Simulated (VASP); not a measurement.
Write the native input for VASP 6.6.1 that does the following.

- Task: relaxation of the atoms
- Functional: PBE
- Dispersion: D3(BJ)
- Potentials or basis: VASP PAW PBE potentials, release 64 (Sb)
- Cutoff: 520 eV
- k mesh: 9 × 9 × 1
- Occupations: gaussian, width 0.02 eV
- Spin: no spin polarisation
- Dipole correction: yes
- Further INCAR settings: ALGO = Normal; EDIFF = 1e-06; IBRION = 2; EDIFFG = -0.01; NSW = 60

The structure of Sb lies in POSCAR:

```
Sb
1.0
    4.1500588838      0.0000000000      0.0000000000
   -2.0750294419      3.5940564206      0.0000000000
    0.0000000000      0.0000000000     28.0000000000
Sb
2
Direct
    0.3333333333      0.6666666667      0.5294645393
    0.6666666667      0.3333333333      0.4705354607
```

The cell was built by a generator and needn't be a form met in nature.

The cell isn't the ideal one: biaxial strain +0.020, atoms relaxed.

One way to write it, as run:

INCAR

```
SYSTEM = Sb
ALGO = Normal ; DIPOL = 0.5 0.5 0.500
EDIFF = 1E-6 ; EDIFFG = -0.01
ENCUT = 520 ; GGA = PE
IBRION = 2 ; IDIPOL = 3
ISIF = 2 ; ISMEAR = 0
IVDW = 12 ; LASPH = .True.
LCHARG = .False. ; LDIPOL = .True.
LREAL = .False. ; LWAVE = .False.
NELM = 100 ; NSW = 60
PREC = Accurate ; SIGMA = 0.02
```

KPOINTS

```
k-points
0
Gamma
  9 9 1
  0 0 0
```

Potentials or basis: VASP PAW PBE potentials, release 64 (Sb).

Launch:

```console
$ cat potpaw_PBE.64/Sb/POTCAR > POTCAR
$ mpirun -np 1 vasp_std > vasp.out
```

Results of the run:

```yaml
Energy_gained_by_relaxing: 0.9 meV/atom
Ionic_steps: 3
Band_gap_on_the_k_mesh: 1.36 eV, indirect (least direct gap 1.51 eV)
Dispersion_energy_per_atom: -0.227 eV
```

Caveat: spin-orbit coupling is left out, which moves the levels of the heavy elements.

Run time: 72 s on 1 thread of Intel(R) Xeon(R) Platinum 8488C (Sapphire Rapids), with other jobs on the host, peak memory 0.52 GiB.
